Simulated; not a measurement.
# Calculated coordination and K-39 quadrupole coupling for K2CO3 at a changed volume

Cell: a computed structure from the Materials Project (it need not be an observed phase), relaxed with PBE at fixed cell and then changed (volume scaled by 0.95).

```cif
data_structure
_symmetry_space_group_name_H-M 'P 1'
_symmetry_Int_Tables_number 1
_cell_length_a 5.6448
_cell_length_b 5.6448
_cell_length_c 6.7003
_cell_angle_alpha 90.000
_cell_angle_beta 90.000
_cell_angle_gamma 120.000
_cell_volume 184.89
loop_
_atom_site_label
_atom_site_type_symbol
_atom_site_fract_x
_atom_site_fract_y
_atom_site_fract_z
_atom_site_occupancy
K1 K 0.66667 0.33333 0.75000 1
K2 K 0.33333 0.66667 0.25000 1
K3 K 0.00000 0.00000 0.50000 1
K4 K 0.00000 0.00000 0.00000 1
C5 C 0.33333 0.66667 0.75000 1
C6 C 0.66667 0.33333 0.25000 1
O7 O 0.59435 0.79717 0.75000 1
O8 O 0.40565 0.20283 0.25000 1
O9 O 0.79717 0.59435 0.25000 1
O10 O 0.20283 0.79717 0.75000 1
O11 O 0.20283 0.40565 0.75000 1
O12 O 0.79717 0.20283 0.25000 1
```

Atoms are numbered from 1 in the order listed; like atoms form one site, named after its first atom.

Computed with an electronic-structure code: DFT, PBE, plane waves and PAW, scalar-relativistic, 420 eV cutoff, Γ-centred 5×5×3 k-points, Fermi–Dirac smearing 0.02 eV.

Q(K-39) = 60.30 mb.

Question: Order the K environments from the weakest to the strongest quadrupole coupling.
A. K3: 6 O at 2.60 Å
B. K1: 6 O at 2.84 Å

Answer: A (0.943 MHz, η = 0.00), B (6.93 MHz, η = 0.00).

An axis of threefold or higher order runs through K3 and K1, so V_zz lies along it and η is zero. Like point charges on the first shell alone (each adding as 1/d³) would give the same order.

At this changed cell the PBE pressure is 7 GPa. The atoms aren't relaxed in the changed cell (largest force 1.3 eV/Å).

Timing: the run behind this (12 atoms in its input) took 8.3 s on one thread of Arm Neoverse V1. Command: `dft run input.yaml --threads 1 --pin off --max-ram 3072MiB --backend cpu --events-out ev --progress --plain --runs-dir out`. The host was shared with other jobs. The program was a development build.
